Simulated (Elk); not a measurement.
A metal with nuclear charge 75.99 (Re–Os)

The nuclei carry fractional charges, and the cell as many electrons: an alchemical model of alloying.

Elk 11.2.3 (with local patches), all-electron APW+lo, LDA, scalar-relativistic bands, R·Kmax = 7.5, lmax = 8, energies extrapolated to zero smearing, Fermi–Dirac smearing of 0.082 eV, spheres of 2.38 bohr, meshes bcc 18×18×18, fcc 17×17×17, hcp 16×16×9; all structures at 14.29 Å³/atom, hcp at c/a = 1.62. For eight real non-magnetic metals such differences agreed with a second LAPW code within 2 meV/atom on the same meshes, but the meshes themselves leave up to 10 meV/atom. N(EF) comes from the interpolated density of states. The volume was set, not relaxed.

(1) Which structure is lowest at this volume?

Answers

(1) hcp, 134 meV/atom below fcc:

```
structure  E − E(bcc, no spin) (meV/atom)  N(EF), interpolated DOS (states/eV/atom)
      bcc                             0.0                                      1.31
      fcc                          -754.4                                      0.80
      hcp                          -888.5                                      0.63
```

Timing: 3 timed runs behind this needed 48 s to 2 min of wall time each, on one thread of Arm Neoverse N1. Launch command: `OMP_NUM_THREADS=1 elk`. The hosts were shared with other jobs, which can slow a run.
